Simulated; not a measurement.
Run on BN (zincblende type): DFT, PBE, all-electron LAPW, scalar-relativistic.

The cell comes from a relaxation on PAW files under the same functional, begun from a prototype that needn't be the stable phase.

Command: `dft run input.yaml --threads 1 --pin off --max-ram 2048MiB --backend cpu --events-out ev --progress --plain --runs-dir out` It took 8.6 s on 1 thread of Intel(R) Xeon(R) 6975P-C (Granite Rapids), on a shared host, peak memory 0.32 GiB.

```yaml
crystal:
  lattice:
    - [0.0, 1.8123519188, 1.8123519188]
    - [1.8123519188, 0.0, 1.8123519188]
    - [1.8123519188, 1.8123519188, 0.0]
  atoms:
    - { symbol: B, position: [0.0, 0.0, 0.0] }
    - { symbol: "N", position: [0.25, 0.25, 0.25] }
kpoints:
  mp_grid: { grid: [15, 15, 15] }
  band_path:
    path:
      - [0.0, 0.0, 0.0]
      - [-0.5, -0.5, 0.0]
      - [-0.375, -0.375, 0.25]
      - [-0.375, 0.0, 0.375]
      - [0.0, 0.0, 0.0]
      - [0.0, 0.0, 0.5]
      - [-0.5, -0.25, 0.25]
      - [-0.5, -0.5, 0.0]
    npoints: 14
scf:
  occupations: { method: fermi_dirac, width: 0.05 }
hamiltonian:
  xc: pbe
  pseudopotentials: { kind: all_electron, lapw: { basis_error: 0.001 } }
output:
  forces: true
  stress: true
  eigenvalues: true
  populations: true
  dos: { projected: true, de: 0.2, e_range: [-14, 8] }
```

Output:

```
B: projections on atomic orbitals take those of the free atom 1s2 2s2 2p1, of charge +0.00 (hamiltonian.pseudopotentials.projection_atoms)
N: projections on atomic orbitals take those of the free atom 1s2 2s2 2p3, of charge +0.00 (hamiltonian.pseudopotentials.projection_atoms)
LAPW: plane waves up to 10.821 Å⁻¹, error target 1.0e-3 eV per atom; small_component_spin mean_spin; B in spheres of 0.738 Å, 5 of its electrons in bands, Dirac shells []; N in spheres of 0.832 Å, 7 of its electrons in bands, Dirac shells [] (how accurate: hamiltonian.pseudopotentials.lapw.basis_error, Limitations)
Engine: dft
Pseudopotentials: kind: all_electron
Pseudopotential: B, LAPW, valence charge 5, lapw/all_electron/scalar/gaussian/B, Koelling and Harmon's equation, gaussian nucleus
Pseudopotential: N, LAPW, valence charge 7, lapw/all_electron/scalar/gaussian/N, Koelling and Harmon's equation, gaussian nucleus
Functional definition: PBE
  parameter kappa = 0.804
  parameter beta = 0.06672455060314922
  exchange = pbe_x(kappa = kappa, mu = beta*pi^2/3)
  correlation = pbe_c(beta = beta)
Crystal: 2 atoms, lattice volume = 11.906 Å³
Basis set: ecut = 446.1546430989096 eV, 259 PW (Γ), exchange–correlation at level 2
Bands: 10, of which v1, the nominal top of the filled ones, is band 6 counted from 1 (5 counted from 0)
Symmetry: 24 space group operations
Space group: F-43m (ITA 216), of the structure as read, at distance tolerance 2.3e-5 Å
k-points: 120 of 3375 (time reversal used)
Non-local potential: B, projectors of the file, none
Non-local potential: N, projectors of the file, none
Initial density: superposition of atomic densities (chi_scale 0.1, normalization cell, long waves kept (reshape's long-wave potential 0.00 eV rms))
Initial wavefunctions: plane waves of lowest kinetic energy (no species holds an atomic orbital)
Functional: x = pbe(κ = 0.804, μ = 0.2195149727645171), c = pbe(β = 0.06672455060314922)
iter 1 solved again at ethr=1.80e-2 eV; its pass at ethr=1.00e-1 eV (dr2=2.16e0 eV) is discarded
SCF iter   1: F=—  HF=-2169.612357 eV  |F-HF|=—  |Δ(HF+E_count)|=         —  Δρ=1.51e-1  dr2=2.16e0  ethr=1.80e-2  ⟨swp⟩=2.0  Hψ=9225  notcnv=0
preconditioner: auto → none  [insulator: Δε(μ)=6.067 eV  Ē_g=20.353 eV  σ=0.050 eV  W_gap=1.00  n_scr=0 (ndim 8)  ℏωp=30.4 eV  f_vac=0.000  D(μ)=0.00/eV (n_scr^D=0)  ε∞_Penn≈3.2]
iter 2 solved again at ethr=1.79e-3 eV; its pass at ethr=1.80e-2 eV (dr2=2.14e-1 eV) is discarded
SCF iter   2: F=—  HF=-2168.771884 eV  |F-HF|=—  |Δ(HF+E_count)|=   8.40e-1  Δρ=5.24e-2  dr2=2.15e-1  ethr=1.79e-3  ⟨swp⟩=2.0  Hψ=6374  notcnv=0
SCF iter   3: F=—  HF=-2168.695081 eV  |F-HF|=—  |Δ(HF+E_count)|=   7.68e-2  Δρ=2.41e-2  dr2=4.77e-2  ethr=1.79e-3  ⟨swp⟩=2.1  Hψ=3612  notcnv=0
SCF iter   4: F=—  HF=-2168.690308 eV  |F-HF|=—  |Δ(HF+E_count)|=         —  Δρ=8.32e-3  dr2=5.86e-3  ethr=3.98e-4  ⟨swp⟩=2.0  Hψ=3595  notcnv=0
the basis was enlarged: its passes take 45.4 KiB over the memory plan, 1 of 1 planned eigensolver slots
SCF iter   5: F=—  HF=-2168.689923 eV  |F-HF|=—  |Δ(HF+E_count)|=   3.86e-4  Δρ=1.36e-3  dr2=1.66e-4  ethr=4.89e-5  ⟨swp⟩=2.0  Hψ=3294  notcnv=0
SCF iter   6: F=—  HF=-2168.689927 eV  |F-HF|=—  |Δ(HF+E_count)|=   4.30e-6  Δρ=1.06e-4  dr2=1.06e-6  ethr=1.38e-6  ⟨swp⟩=2.0  Hψ=3120  notcnv=0
SCF iter   7: F=-2168.689927 eV  HF=-2168.689927 eV  |F-HF|=2.12e-10  |Δ(HF+E_count)|=   2.58e-7  Δρ=3.38e-6  dr2=1.04e-9  ethr=8.81e-9  ⟨swp⟩=2.5  Hψ=3203  notcnv=0
SCF 1 converged in 7 iterations: F = -2168.689927 eV  dr2 = 1.04e-9
NSCF: frozen V_eff on 99 k-points
SCF converged after 7 iterations
Free energy (F): -2168.689927 eV
Harris-Foulkes:  -2168.689927 eV  (|F-HF|=2.12e-10)
Internal energy: -2168.689927 eV  (E = F + TS)
E sigma→0 (E₀):  -2168.689927 eV
Fermi energy:    13.589755 eV
--- Per-component energies (eV) ---
  E_band       = -1022.298444
  E_kinetic    = 2161.434544
  E_xc         = -300.243275
  E_electrostatic = -4029.881196  (all electrons and nuclei)
  E_smearing   = -0.000000  (= −TS)
  E_closure    = 0.000000  (closes the sum)
  E_atoms      = -2151.229577  (free atoms, spherical and without spin; not in F)
  Σ components = -2168.689927   (vs F -2168.689927, Δ=0.00e0)
  Basis errors (estimates in eV, not in F): energy 5.4e-4 per atom: plane waves 5.2e-4 (3.2e-4 summed), levels above the bands 4.5e-138, relativity 1.8e-8, radial functions 1.8e-5, core shells 0.0e0; eigenvalues (radial functions only) 5.6e-6; not estimated: angular momenta, meshes, grids; target (lapw.basis_error) 1.0e-3; muffin-tin radii B 0.738 Å, N 0.832 Å
--- Forces (eV/Å), atoms counted from 1 ---
  atom   1  B      0.00000000    -0.00000000    -0.00000000
  atom   2  N     -0.00000000    -0.00000000    -0.00000000
  max |Σ_I F_I| component: 8.33e-17 eV/Å
--- Stress (GPa, compression-positive) ---
       -0.010572       0.000000      -0.000000
        0.000000      -0.010572       0.000000
       -0.000000       0.000000      -0.010572
  P = ⅓ Tr σ = -0.0106 GPa (-0.106 kbar)
--- Band table (eV; the first three rows and the last of 120) ---
  k-point 0: bands = ["-363.8603", "-161.2860", "-8.8041", "11.3330", "11.3330", "11.3330", "20.1221", "20.1221", "20.1221", "21.5560"]
  k-point 1: bands = ["-363.8603", "-161.2859", "-8.6966", "10.7347", "11.2161", "11.2161", "20.2609", "20.3000", "20.3000", "21.9266"]
  k-point 2: bands = ["-363.8603", "-161.2859", "-8.3767", "9.2526", "10.9109", "10.9109", "20.4966", "20.7536", "20.7536", "22.8903"]
  k-point 119: bands = ["-363.8603", "-161.2858", "-3.0144", "3.6788", "4.1914", "5.3709", "20.7383", "24.3914", "25.6732", "26.4086"]
--- Löwdin populations: 2 sites ---
  site symbol       q [e]
     0      B      4.6530
     1      N      7.3199
  spilling = 0.002251 (of n_electrons = 12.000000)
```

populations.tsv:

```
# site	symbol	l	j	q
# orbitals = lowdin
# n_electrons = 12.000000
# spilling = 0.002251
# projection_atom_B: 1s2 2s2 2p1
# projection_atom_N: 1s2 2s2 2p3
0	B	0_1S	-	1.989213
0	B	0_2S	-	0.669471
0	B	1_2P	-	1.994362
1	N	0_1S	-	1.992289
1	N	0_2S	-	1.215092
1	N	1_2P	-	4.112556
```

Next run (volume at 0.94 of the series' base cell), as changes to the input before:

```diff
   lattice:
-    - [0.0, 1.8123519188, 1.8123519188]
-    - [1.8123519188, 0.0, 1.8123519188]
-    - [1.8123519188, 1.8123519188, 0.0]
+    - [0.0, 1.7753547638, 1.7753547638]
+    - [1.7753547638, 0.0, 1.7753547638]
+    - [1.7753547638, 1.7753547638, 0.0]
   atoms:
-    npoints: 14
+    npoints: 8
 scf:
```

Command: `dft run input.yaml --threads 1 --pin off --max-ram 2048MiB --backend cpu --events-out ev --progress --plain --runs-dir out` It took 7.3 s on 1 thread of Intel(R) Xeon(R) 6975P-C (Granite Rapids), on a shared host, peak memory 0.32 GiB.

Results part of the output:

```
SCF 1 converged in 7 iterations: F = -2168.635219 eV  dr2 = 1.13e-8
NSCF: frozen V_eff on 57 k-points
SCF converged after 7 iterations
Free energy (F): -2168.635219 eV
Harris-Foulkes:  -2168.635219 eV  (|F-HF|=4.32e-10)
Internal energy: -2168.635219 eV  (E = F + TS)
E sigma→0 (E₀):  -2168.635219 eV
Fermi energy:    14.653991 eV
--- Per-component energies (eV) ---
  E_band       = -1011.741314
  E_kinetic    = 2166.700681
  E_xc         = -301.559411
  E_electrostatic = -4033.776490  (all electrons and nuclei)
  E_smearing   = -0.000000  (= −TS)
  E_closure    = 0.000000  (closes the sum)
  E_atoms      = -2151.229577  (free atoms, spherical and without spin; not in F)
  Σ components = -2168.635219   (vs F -2168.635219, Δ=0.00e0)
  Basis errors (estimates in eV, not in F): energy 5.4e-4 per atom: plane waves 5.2e-4 (3.2e-4 summed), levels above the bands 3.3e-143, relativity 1.2e-8, radial functions 2.0e-5, core shells 0.0e0; eigenvalues (radial functions only) 6.2e-6; not estimated: angular momenta, meshes, grids; target (lapw.basis_error) 1.0e-3; muffin-tin radii B 0.725 Å, N 0.813 Å
--- Forces (eV/Å), atoms counted from 1 ---
  atom   1  B      0.00000000    -0.00000000     0.00000000
  atom   2  N     -0.00000000     0.00000000    -0.00000000
  max |Σ_I F_I| component: 2.78e-17 eV/Å
--- Stress (GPa, compression-positive) ---
       25.767387       0.000000      -0.000000
        0.000000      25.767387       0.000000
       -0.000000       0.000000      25.767387
  P = ⅓ Tr σ = 25.7674 GPa (257.674 kbar)
--- Band table (eV; the first three rows and the last of 120) ---
  k-point 0: bands = ["-362.6994", "-160.0233", "-8.4883", "12.3639", "12.3639", "12.3639", "21.4499", "21.4499", "21.4499", "23.6079"]
  k-point 1: bands = ["-362.6994", "-160.0233", "-8.3754", "11.7406", "12.2386", "12.2386", "21.6406", "21.6406", "21.6452", "23.9477"]
  k-point 2: bands = ["-362.6994", "-160.0233", "-8.0389", "10.1937", "11.9125", "11.9125", "22.0031", "22.1249", "22.1249", "24.8490"]
  k-point 119: bands = ["-362.6994", "-160.0231", "-2.2700", "4.4100", "4.7377", "6.0088", "22.0362", "26.0827", "27.4146", "28.2009"]
--- Löwdin populations: 2 sites ---
  site symbol       q [e]
     0      B      4.6563
     1      N      7.3167
  spilling = 0.002248 (of n_electrons = 12.000000)
```

Next run (volume at 0.88 of the series' base cell), as changes to the input before:

```diff
   lattice:
-    - [0.0, 1.7753547638, 1.7753547638]
-    - [1.7753547638, 0.0, 1.7753547638]
-    - [1.7753547638, 1.7753547638, 0.0]
+    - [0.0, 1.7367477944, 1.7367477944]
+    - [1.7367477944, 0.0, 1.7367477944]
+    - [1.7367477944, 1.7367477944, 0.0]
   atoms:
   mp_grid: { grid: [15, 15, 15] }
-  band_path:
-    path:
-      - [0.0, 0.0, 0.0]
-      - [-0.5, -0.5, 0.0]
-      - [-0.375, -0.375, 0.25]
-      - [-0.375, 0.0, 0.375]
-      - [0.0, 0.0, 0.0]
-      - [0.0, 0.0, 0.5]
-      - [-0.5, -0.25, 0.25]
-      - [-0.5, -0.5, 0.0]
-    npoints: 8
 scf:
   populations: true
-  dos: { projected: true, de: 0.2, e_range: [-14, 8] }
```

Results part of the output:

```
SCF 1 converged in 6 iterations: F = -2168.447601 eV  dr2 = 8.22e-9
SCF converged after 6 iterations
Free energy (F): -2168.447601 eV
Harris-Foulkes:  -2168.447601 eV  (|F-HF|=1.53e-8)
Internal energy: -2168.447601 eV  (E = F + TS)
E sigma→0 (E₀):  -2168.447601 eV
Fermi energy:    15.847512 eV
--- Per-component energies (eV) ---
  E_band       = -999.952704
  E_kinetic    = 2172.801608
  E_xc         = -303.020306
  E_electrostatic = -4038.228903  (all electrons and nuclei)
  E_smearing   = -0.000000  (= −TS)
  E_closure    = 0.000000  (closes the sum)
  E_atoms      = -2151.229577  (free atoms, spherical and without spin; not in F)
  Σ components = -2168.447601   (vs F -2168.447601, Δ=0.00e0)
  Basis errors (estimates in eV, not in F): energy 5.5e-4 per atom: plane waves 5.3e-4 (3.3e-4 summed), levels above the bands 6.0e-149, relativity 1.5e-8, radial functions 2.2e-5, core shells 0.0e0; eigenvalues (radial functions only) 6.9e-6; not estimated: angular momenta, meshes, grids; target (lapw.basis_error) 1.0e-3; muffin-tin radii B 0.711 Å, N 0.794 Å
--- Forces (eV/Å), atoms counted from 1 ---
  atom   1  B      0.00000000    -0.00000000    -0.00000000
  atom   2  N     -0.00000000     0.00000000    -0.00000000
  max |Σ_I F_I| component: 9.25e-17 eV/Å
--- Stress (GPa, compression-positive) ---
       60.030872       0.000000      -0.000000
        0.000000      60.030872       0.000000
       -0.000000       0.000000      60.030872
  P = ⅓ Tr σ = 60.0309 GPa (600.309 kbar)
--- Band table (eV; the first three rows and the last of 120) ---
  k-point 0: bands = ["-361.4051", "-158.6337", "-8.1289", "13.5244", "13.5244", "13.5244", "22.9279", "22.9279", "22.9279", "25.8984"]
  k-point 1: bands = ["-361.4051", "-158.6337", "-8.0102", "12.8713", "13.3896", "13.3896", "23.1332", "23.1332", "23.1747", "26.2173"]
  k-point 2: bands = ["-361.4051", "-158.6337", "-7.6559", "11.2498", "13.0396", "13.0396", "23.6523", "23.6523", "23.6564", "27.0626"]
  k-point 119: bands = ["-361.4051", "-158.6333", "-1.4320", "5.2167", "5.3623", "6.7303", "23.4820", "27.9178", "29.2562", "30.3467"]
--- Löwdin populations: 2 sites ---
  site symbol       q [e]
     0      B      4.6597
     1      N      7.3134
  spilling = 0.002242 (of n_electrons = 12.000000)
```

Next run (volume at 0.8 of the series' base cell), as changes to the input before:

```diff
   lattice:
-    - [0.0, 1.7367477944, 1.7367477944]
-    - [1.7367477944, 0.0, 1.7367477944]
-    - [1.7367477944, 1.7367477944, 0.0]
+    - [0.0, 1.6824384858, 1.6824384858]
+    - [1.6824384858, 0.0, 1.6824384858]
+    - [1.6824384858, 1.6824384858, 0.0]
   atoms:
```

Results part of the output:

```
SCF 1 converged in 6 iterations: F = -2167.912008 eV  dr2 = 5.24e-9
SCF converged after 6 iterations
Free energy (F): -2167.912008 eV
Harris-Foulkes:  -2167.912008 eV  (|F-HF|=8.15e-9)
Internal energy: -2167.912008 eV  (E = F + TS)
E sigma→0 (E₀):  -2167.912008 eV
Fermi energy:    17.686631 eV
--- Per-component energies (eV) ---
  E_band       = -981.902779
  E_kinetic    = 2182.541862
  E_xc         = -305.239167
  E_electrostatic = -4045.214703  (all electrons and nuclei)
  E_smearing   = -0.000000  (= −TS)
  E_closure    = 0.000000  (closes the sum)
  E_atoms      = -2151.229577  (free atoms, spherical and without spin; not in F)
  Σ components = -2167.912008   (vs F -2167.912008, Δ=0.00e0)
  Basis errors (estimates in eV, not in F): energy 5.6e-4 per atom: plane waves 5.3e-4 (3.3e-4 summed), levels above the bands 3.3e-158, relativity 1.3e-8, radial functions 2.4e-5, core shells 0.0e0; eigenvalues (radial functions only) 8.1e-6; not estimated: angular momenta, meshes, grids; target (lapw.basis_error) 1.0e-3; muffin-tin radii B 0.691 Å, N 0.766 Å
--- Forces (eV/Å), atoms counted from 1 ---
  atom   1  B      0.00000000    -0.00000000    -0.00000000
  atom   2  N     -0.00000000     0.00000000     0.00000000
  max |Σ_I F_I| component: 1.11e-16 eV/Å
--- Stress (GPa, compression-positive) ---
      124.381788      -0.000000      -0.000000
       -0.000000     124.381788       0.000000
       -0.000000       0.000000     124.381788
  P = ⅓ Tr σ = 124.3818 GPa (1243.818 kbar)
--- Band table (eV; the first three rows and the last of 120) ---
  k-point 0: bands = ["-359.4280", "-156.5477", "-7.5639", "15.3196", "15.3196", "15.3196", "25.1831", "25.1831", "25.1831", "29.4043"]
  k-point 1: bands = ["-359.4280", "-156.5477", "-7.4366", "14.6176", "15.1696", "15.1696", "25.4114", "25.4114", "25.5010", "29.7011"]
  k-point 2: bands = ["-359.4280", "-156.5476", "-7.0564", "12.8780", "14.7823", "14.7823", "25.9847", "25.9847", "26.1571", "30.4764"]
  k-point 119: bands = ["-359.4280", "-156.5471", "-0.1344", "6.2563", "6.5191", "7.8589", "25.6925", "30.5946", "32.0873", "33.7402"]
--- Löwdin populations: 2 sites ---
  site symbol       q [e]
     0      B      4.6642
     1      N      7.3091
  spilling = 0.002231 (of n_electrons = 12.000000)
```

Next run (volume at 0.72 of the series' base cell), as changes to the input before:

```diff
   lattice:
-    - [0.0, 1.6824384858, 1.6824384858]
-    - [1.6824384858, 0.0, 1.6824384858]
-    - [1.6824384858, 1.6824384858, 0.0]
+    - [0.0, 1.6243764983, 1.6243764983]
+    - [1.6243764983, 0.0, 1.6243764983]
+    - [1.6243764983, 1.6243764983, 0.0]
   atoms:
```

Results part of the output:

```
SCF 1 converged in 6 iterations: F = -2166.905734 eV  dr2 = 5.41e-9
SCF converged after 6 iterations
Free energy (F): -2166.905734 eV
Harris-Foulkes:  -2166.905734 eV  (|F-HF|=7.22e-9)
Internal energy: -2166.905734 eV  (E = F + TS)
E sigma→0 (E₀):  -2166.905734 eV
Fermi energy:    19.889506 eV
--- Per-component energies (eV) ---
  E_band       = -960.480131
  E_kinetic    = 2194.647453
  E_xc         = -307.844062
  E_electrostatic = -4053.709126  (all electrons and nuclei)
  E_smearing   = -0.000000  (= −TS)
  E_closure    = 0.000000  (closes the sum)
  E_atoms      = -2151.229577  (free atoms, spherical and without spin; not in F)
  Σ components = -2166.905734   (vs F -2166.905734, Δ=0.00e0)
  Basis errors (estimates in eV, not in F): energy 5.7e-4 per atom: plane waves 5.4e-4 (3.3e-4 summed), levels above the bands 1.4e-170, relativity 2.3e-8, radial functions 2.7e-5, core shells 0.0e0; eigenvalues (radial functions only) 9.8e-6; not estimated: angular momenta, meshes, grids; target (lapw.basis_error) 1.0e-3; muffin-tin radii B 0.670 Å, N 0.737 Å
--- Forces (eV/Å), atoms counted from 1 ---
  atom   1  B      0.00000000    -0.00000000    -0.00000000
  atom   2  N     -0.00000000    -0.00000000    -0.00000000
  max |Σ_I F_I| component: 8.33e-17 eV/Å
--- Stress (GPa, compression-positive) ---
      220.807675       0.000000      -0.000000
        0.000000     220.807675       0.000000
       -0.000000       0.000000     220.807675
  P = ⅓ Tr σ = 220.8077 GPa (2208.077 kbar)
--- Band table (eV; the first three rows and the last of 120) ---
  k-point 0: bands = ["-357.0911", "-154.1364", "-6.8681", "17.4782", "17.4782", "17.4782", "27.8506", "27.8506", "27.8506", "33.5649"]
  k-point 1: bands = ["-357.0911", "-154.1364", "-6.7312", "16.7138", "17.3094", "17.3094", "28.1071", "28.1071", "28.2510", "33.8398"]
  k-point 2: bands = ["-357.0911", "-154.1363", "-6.3221", "14.8290", "16.8760", "16.8760", "28.7462", "28.7462", "29.1042", "34.5389"]
  k-point 119: bands = ["-357.0911", "-154.1353", "1.4291", "7.3786", "7.9980", "9.2501", "28.3160", "33.5981", "35.5601", "37.8202"]
--- Löwdin populations: 2 sites ---
  site symbol       q [e]
     0      B      4.6683
     1      N      7.3051
  spilling = 0.002214 (of n_electrons = 12.000000)
```

Next run (volume at 0.64 of the series' base cell), as changes to the input before:

```diff
   lattice:
-    - [0.0, 1.6243764983, 1.6243764983]
-    - [1.6243764983, 0.0, 1.6243764983]
-    - [1.6243764983, 1.6243764983, 0.0]
+    - [0.0, 1.5618375378, 1.5618375378]
+    - [1.5618375378, 0.0, 1.5618375378]
+    - [1.5618375378, 1.5618375378, 0.0]
   atoms:
```

Results part of the output:

```
SCF 1 converged in 6 iterations: F = -2165.185299 eV  dr2 = 4.15e-9
SCF converged after 6 iterations
Free energy (F): -2165.185299 eV
Harris-Foulkes:  -2165.185299 eV  (|F-HF|=5.99e-9)
Internal energy: -2165.185299 eV  (E = F + TS)
E sigma→0 (E₀):  -2165.185299 eV
Fermi energy:    22.582965 eV
--- Per-component energies (eV) ---
  E_band       = -934.589599
  E_kinetic    = 2209.950341
  E_xc         = -310.951187
  E_electrostatic = -4064.184454  (all electrons and nuclei)
  E_smearing   = -0.000000  (= −TS)
  E_closure    = 0.000000  (closes the sum)
  E_atoms      = -2151.229577  (free atoms, spherical and without spin; not in F)
  Σ components = -2165.185299   (vs F -2165.185299, Δ=0.00e0)
  Basis errors (estimates in eV, not in F): energy 5.8e-4 per atom: plane waves 5.5e-4 (3.4e-4 summed), levels above the bands 1.1e-187, relativity 2.2e-8, radial functions 2.6e-5, core shells 0.0e0; eigenvalues (radial functions only) 4.3e-6; not estimated: angular momenta, meshes, grids; target (lapw.basis_error) 1.0e-3; muffin-tin radii B 0.647 Å, N 0.706 Å
--- Forces (eV/Å), atoms counted from 1 ---
  atom   1  B      0.00000000    -0.00000000     0.00000000
  atom   2  N     -0.00000000    -0.00000000     0.00000000
  max |Σ_I F_I| component: 1.02e-16 eV/Å
--- Stress (GPa, compression-positive) ---
      368.912160       0.000000      -0.000000
        0.000000     368.912160       0.000000
       -0.000000       0.000000     368.912160
  P = ⅓ Tr σ = 368.9122 GPa (3689.122 kbar)
--- Band table (eV; the first three rows and the last of 120) ---
  k-point 0: bands = ["-354.2838", "-151.3122", "-5.9882", "20.1250", "20.1250", "20.1250", "31.0656", "31.0656", "31.0656", "38.5971"]
  k-point 1: bands = ["-354.2838", "-151.3121", "-5.8406", "19.2800", "19.9324", "19.9324", "31.3575", "31.3575", "31.5686", "38.8436"]
  k-point 2: bands = ["-354.2838", "-151.3119", "-5.3993", "17.2136", "19.4411", "19.4411", "32.0784", "32.0784", "32.6588", "39.4418"]
  k-point 119: bands = ["-354.2838", "-151.3100", "3.3523", "8.7367", "9.7479", "11.0340", "31.4923", "37.0995", "39.8589", "42.7791"]
--- Löwdin populations: 2 sites ---
  site symbol       q [e]
     0      B      4.6717
     1      N      7.3019
  spilling = 0.002196 (of n_electrons = 12.000000)
```
